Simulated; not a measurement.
Computed with DFT PBE, scalar-relativistic, plane waves, PAW. All cells share a 420 eV cutoff and Γ-centred k meshes spaced at most about 0.3 Å⁻¹ (about 0.25 or finer for metals, 2π included). No spin polarisation.

All energies are static (0 K, no zero-point motion).

Question: Order these relaxed structures of LaF4 by energy, lowest first, with the energy over the lowest of them.
1.

```cif
data_structure
_symmetry_space_group_name_H-M 'Fmmm'
_symmetry_Int_Tables_number 69
_cell_length_a 4.2368
_cell_length_b 7.1414
_cell_length_c 10.0286
_cell_angle_alpha 90.000
_cell_angle_beta 90.000
_cell_angle_gamma 90.000
_cell_volume 303.43
loop_
_atom_site_label
_atom_site_type_symbol
_atom_site_symmetry_multiplicity
_atom_site_Wyckoff_symbol
_atom_site_fract_x
_atom_site_fract_y
_atom_site_fract_z
_atom_site_occupancy
La1 La 4 b 0.50000 0.00000 0.00000 1
F1 F 8 c 0.00000 0.75000 0.25000 1
F2 F 8 h 0.50000 0.33602 0.00000 1
```

2.

```cif
data_structure
_symmetry_space_group_name_H-M 'P6/mmm'
_symmetry_Int_Tables_number 191
_cell_length_a 4.0438
_cell_length_b 4.0438
_cell_length_c 6.5711
_cell_angle_alpha 90.000
_cell_angle_beta 90.000
_cell_angle_gamma 120.000
_cell_volume 93.06
loop_
_atom_site_label
_atom_site_type_symbol
_atom_site_symmetry_multiplicity
_atom_site_Wyckoff_symbol
_atom_site_fract_x
_atom_site_fract_y
_atom_site_fract_z
_atom_site_occupancy
La1 La 1 b 0.00000 0.00000 0.50000 1
F1 F 4 h 0.33333 0.66667 0.31877 1
```

3.

```cif
data_structure
_symmetry_space_group_name_H-M 'I4/mmm'
_symmetry_Int_Tables_number 139
_cell_length_a 4.6768
_cell_length_b 4.6768
_cell_length_c 6.6496
_cell_angle_alpha 90.000
_cell_angle_beta 90.000
_cell_angle_gamma 90.000
_cell_volume 145.44
loop_
_atom_site_label
_atom_site_type_symbol
_atom_site_symmetry_multiplicity
_atom_site_Wyckoff_symbol
_atom_site_fract_x
_atom_site_fract_y
_atom_site_fract_z
_atom_site_occupancy
La1 La 2 a 0.00000 0.00000 0.00000 1
F1 F 4 d 0.00000 0.50000 0.25000 1
F2 F 4 e 0.00000 0.00000 0.33101 1
```

4.

```cif
data_structure
_symmetry_space_group_name_H-M 'I4/m'
_symmetry_Int_Tables_number 87
_cell_length_a 5.6308
_cell_length_b 5.6308
_cell_length_c 4.0318
_cell_angle_alpha 90.000
_cell_angle_beta 90.000
_cell_angle_gamma 90.000
_cell_volume 127.83
loop_
_atom_site_label
_atom_site_type_symbol
_atom_site_symmetry_multiplicity
_atom_site_Wyckoff_symbol
_atom_site_fract_x
_atom_site_fract_y
_atom_site_fract_z
_atom_site_occupancy
La1 La 2 a 0.00000 0.00000 0.00000 1
F1 F 8 h 0.21848 0.61079 0.00000 1
```

Answer: 4 (0 meV/atom), 1 (112 meV/atom), 2 (186 meV/atom), 3 (335 meV/atom). Forms: cell 4 I4/m; cell 1 Fmmm; cell 2 P6/mmm; cell 3 I4/mmm. Counting F atoms around La (those within 1.25 times the shortest such distance or 1.15 times the sum of covalent radii; a plus sign parts nearer from farther groups): cell 4 has La 12; cell 1 has La 6; cell 2 has La 12; cell 3 has La 2+8. All come from invented guesses. The lowest form computed isn't among them: it has space group Im-3m (No. 229), 17.6 Å³/atom and lies 58 meV/atom below the best shown.

Weakly bound directions are ill-defined at this level, which has no dispersion term (P6/mmm), and this can change margins and order among such cells. In I4/m, Fmmm, P6/mmm, I4/mmm an odd number of electrons in the primitive cell allows no gap without spin; a larger cell or a magnetic state could open one. A magnetic state wasn't ruled out in cells without spin, among them I4/m, Fmmm, P6/mmm, I4/mmm. Cells relaxed within their symmetry can be saddle points. Some structure types and database cells were kept out of the candidates from the start, so a known form may be missing.
